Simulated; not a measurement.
P, simple cubic: geometry optimisation

Level of theory: DFT, BLYP, plane waves (420 eV) with PAW, scalar-relativistic. The PAW files were generated under PBE, with cores re-solved for the functional.

k-point mesh 12×12×12, Fermi-Dirac smearing 0.1 eV, no spin polarisation. Cell and atoms relax.

Starting structure:

```
P
1.0
     2.54276    0.00000    0.00000
     0.00000    2.54276    0.00000
     0.00000    0.00000    2.54276
P
1
Direct
  0.00000 0.00000 0.00000
```

Question: The pressure at the start is -1.3 GPa. By how much does the volume change?

Answer: From 16.44 to 16.18 Å³ per atom, -1.6 %. The final cell has a = 2.530 Å.

Question: How much energy does the relaxation gain?

Answer: 1.0 meV per atom.

Path of the relaxation (the plane waves are chosen anew near the end, which can shift the energy a little):

```
step  E − E(final) (meV/atom)  V (Å³/atom)  P (GPa)  max force (eV/Å)
   0                     1.01       16.441    -1.25             0.000
   1                     0.09       16.273    -0.44             0.000
   2                    -0.04       16.185     0.01             0.000
   3                     0.00       16.185     0.00             0.000
```

Cost: the BLYP relaxation behind this took 1.3 s of wall time on 2 threads of Intel Xeon 6975P-C (Granite Rapids). The host was shared, and the program was a development build.
